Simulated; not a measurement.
## Hydrogen-ended nanocrystal of C, C44H42

PAW, plane waves. PBEsol relaxation at the Γ point alone; single points on the relaxed atoms at the Γ point alone. No spin–orbit coupling unless named.

Relaxed structure:

```
CELL_PARAMETERS angstrom
19.20000 0.00000 0.00000
0.00000 19.20000 0.00000
0.00000 0.00000 19.20000
ATOMIC_POSITIONS crystal
C 0.29191 0.47658 0.47650
C 0.47676 0.29192 0.47637
C 0.47682 0.47698 0.29189
C 0.47666 0.47667 0.47664
C 0.47718 0.47701 0.66194
C 0.47720 0.66197 0.47760
C 0.66196 0.47742 0.47742
C 0.33777 0.52233 0.52243
C 0.52252 0.33778 0.52227
C 0.52256 0.52274 0.33792
C 0.52307 0.52308 0.52322
C 0.52292 0.52277 0.70797
C 0.52294 0.70783 0.52352
C 0.70782 0.52319 0.52332
C 0.38441 0.38433 0.47564
C 0.38446 0.56881 0.47749
C 0.56891 0.38457 0.47732
C 0.56969 0.56981 0.47680
C 0.56879 0.56871 0.66224
C 0.43096 0.43103 0.33761
C 0.43003 0.42994 0.52306
C 0.43082 0.61518 0.52254
C 0.61527 0.43094 0.52236
C 0.61531 0.61544 0.52422
C 0.38444 0.47598 0.38426
C 0.38444 0.47723 0.56877
C 0.56892 0.47763 0.38456
C 0.56968 0.47651 0.56979
C 0.56879 0.66195 0.56932
C 0.43092 0.33780 0.43055
C 0.43005 0.52325 0.43006
C 0.43080 0.52211 0.61530
C 0.61528 0.52253 0.43109
C 0.61531 0.52377 0.61557
C 0.47599 0.38451 0.38420
C 0.47741 0.38437 0.56869
C 0.47744 0.56902 0.38464
C 0.47648 0.56960 0.56989
C 0.66193 0.56894 0.56922
C 0.33780 0.43083 0.43061
C 0.52325 0.43015 0.42997
C 0.52229 0.43074 0.61521
C 0.52232 0.61539 0.43117
C 0.52373 0.61523 0.61567
H 0.25765 0.44378 0.50917
H 0.25770 0.50940 0.44379
H 0.44401 0.25765 0.50907
H 0.50955 0.25773 0.44361
H 0.44409 0.50978 0.25769
H 0.50963 0.44433 0.25763
H 0.44361 0.44337 0.69466
H 0.44363 0.69479 0.44407
H 0.69479 0.44394 0.44382
H 0.30493 0.55582 0.55602
H 0.55608 0.30496 0.55581
H 0.55613 0.55638 0.30522
H 0.49011 0.55543 0.74222
H 0.55564 0.48996 0.74218
H 0.49012 0.74198 0.55629
H 0.55567 0.74215 0.49084
H 0.74208 0.49041 0.55601
H 0.74202 0.55601 0.49061
H 0.35119 0.35106 0.50934
H 0.35131 0.60218 0.44381
H 0.60228 0.35149 0.44357
H 0.60226 0.60220 0.69520
H 0.39748 0.39755 0.30465
H 0.39743 0.64825 0.55628
H 0.64842 0.39757 0.55605
H 0.64850 0.64872 0.49052
H 0.35125 0.50979 0.35108
H 0.35128 0.44344 0.60203
H 0.60231 0.44401 0.35137
H 0.60227 0.69479 0.60293
H 0.39745 0.30495 0.39695
H 0.39742 0.55575 0.64848
H 0.64844 0.55631 0.39783
H 0.64851 0.48996 0.64873
H 0.50981 0.35137 0.35098
H 0.44369 0.35114 0.60195
H 0.44374 0.60238 0.35152
H 0.69476 0.60243 0.60282
H 0.30497 0.39734 0.39700
H 0.55600 0.39737 0.64833
H 0.55603 0.64862 0.39792
H 0.48992 0.64835 0.64891
```

What are the mean bond lengths by pair (pairs within 1.2 times the sum of covalent radii, less contacts 15 % beyond the pair's median; cation–cation pairs of compounds aside; long ionic contacts are cut short by that bound)?

C–C 1.533 ± 0.007 Å (standard deviation, 67 bonds); C–H 1.108 ± 0.002 Å (standard deviation, 42 bonds).

What gap lies between the top filled and the lowest empty level in the single points?

HSE06 5.31 eV (13 min on 7 threads of Neoverse-V2); PBE0 5.93 eV (11 min on 7 threads of Neoverse-V2).
